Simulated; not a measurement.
**ThGa2 (AlB2 type): a single-point run**

Aim: a sound single-point run of ThGa2 (AlB2 type). The structure is shown as the input types it.

Computed with an electronic-structure code (DFT PBE, spin-orbit coupling, plane waves, PAW, unless a step's input says otherwise).

2 further runs of the same task are left out: 1 that didn't finish, 1 set aside as unsound or not needed.

**1. The starting structure**

It takes space group P6/mmm (No. 191, hexagonal). The conventional cell has a = 4.275 Å, b = 4.275 Å, c = 4.237 Å, α = 90.00°, β = 90.00°, γ = 120.00°. Th (site symmetry 6/mmm) is surrounded by 12 Ga at 3.25 Å. Ga (site symmetry -6m2) is surrounded by 3 Ga at 2.47 Å.

Structure file:

```xyz
3
Lattice="4.2752 0.0000 0.0000 -2.1376 3.7024 0.0000 0.0000 0.0000 4.2373" Properties=species:S:1:pos:R:3 pbc="T T T"
Th    0.0000    0.0000    0.0000
Ga    0.0000    2.4683    2.1187
Ga    2.1376    1.2341    2.1187
```

**2. The run**

Contents of input.yaml:

```yaml
crystal:
  lattice:
    - [4.275196957779, 0.0, 0.0]
    - [-2.137598478889, 3.702429171618, 0.0]
    - [0.0, 0.0, 4.2373356289]
  atoms:
    - { symbol: Th, position: [0.0, 0.0, 0.0] }
    - { symbol: Ga, position: [0.3333333333333, 0.6666666666667, 0.5] }
    - { symbol: Ga, position: [0.6666666666667, 0.3333333333333, 0.5] }
basis:
  ecutwfc: "120 eV"
  ecutrho_ratio: 4
kpoints:
  mp_grid: { grid: [10, 10, 8] }
hamiltonian:
  xc: pbe
scf:
  occupations: { method: gaussian, width: 0.05 }
  max_iter: 50
output:
  forces: true
  stress: true
magnetization:
  noncollinear: true
  spin_orbit: true
```

On the command line:

```sh
dft run input.yaml --threads 4 --pin off --max-ram 8192MiB --backend cpu --events-out ev --progress --plain --runs-dir out
```

**Question.** How will this run end, and is anything wrong with its input?

The run converged and reported no error, with warnings (cutoff below recommended). It gives a pressure of -52 GPa, which is large.

In the input, basis.ecutwfc is 120 eV. The basis cutoff is far too low: the plane waves can't represent the orbitals near the cores. The potentials' recommended cutoff is 420 eV.

Run again and compare: set basis.ecutwfc to 420.

Timing: of two timed runs behind this (inputs of 3 atoms), the shorter took 2.6 s of wall time and the longer 53 s, on 4 threads of Intel Xeon Platinum 8375C (Ice Lake). The hosts were shared, so the times are rough. The program was a development build.
